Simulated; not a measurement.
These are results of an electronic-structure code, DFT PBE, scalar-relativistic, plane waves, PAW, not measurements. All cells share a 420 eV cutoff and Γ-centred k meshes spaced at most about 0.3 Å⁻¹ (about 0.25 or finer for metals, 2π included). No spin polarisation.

All energies are static (0 K, no zero-point motion).

Two relaxed structures of Na2Pd2O3:

A.

Space group I4/mmm (No. 139). a = 4.447 Å, b = 4.447 Å, c = 9.513 Å, α = 90.00°, β = 90.00°, γ = 90.00°
```tsv
atom	site	symmetry	x	y	z
Na	4c	mmm.	0.5000	0.0000	0.0000
Pd	4e	4mm	0.5000	0.5000	0.2314
O	4d	-4m2	0.0000	0.5000	0.2500
O	2b	4/mmm	0.5000	0.5000	0.0000
```

B.

Space group P4/mmm (No. 123). a = 4.601 Å, b = 4.601 Å, c = 4.133 Å, α = 90.00°, β = 90.00°, γ = 90.00°
```json
{"atom": "Na", "site": "1a", "symmetry": "4/mmm", "x": "0.0000", "y": "0.0000", "z": "0.0000"}
{"atom": "Na", "site": "1c", "symmetry": "4/mmm", "x": "0.5000", "y": "0.5000", "z": "0.0000"}
{"atom": "Pd", "site": "2e", "symmetry": "mmm.", "x": "0.5000", "y": "0.0000", "z": "0.5000"}
{"atom": "O", "site": "2f", "symmetry": "mmm.", "x": "0.0000", "y": "0.5000", "z": "0.0000"}
{"atom": "O", "site": "1b", "symmetry": "4/mmm", "x": "0.0000", "y": "0.0000", "z": "0.5000"}
```

Question: Which is lower in energy, and by how much?

Answer: B is lower, by 68 meV/atom. A has space group I4/mmm (No. 139), 13.4 Å³/atom and no gap on its mesh; B has space group P4/mmm (No. 123), 12.5 Å³/atom and no gap. Counting O atoms around Na and Pd (those within 1.25 times the shortest such distance or 1.15 times the sum of covalent radii; a plus sign parts nearer from farther groups; a slash parts the counts of unlike sites), A has Na 4, Pd 5 and B has Na 4/2+4, Pd 2+2. The denser one is the lower, and pressure would at first widen the difference. Both come from invented guesses. The lowest form computed isn't among them: it has space group I4/mmm (No. 139), 12.5 Å³/atom and lies 41 meV/atom below the best shown.

Cells relaxed within their symmetry can be saddle points. Some types were kept out of the candidates beforehand, so the set may lack a known form.
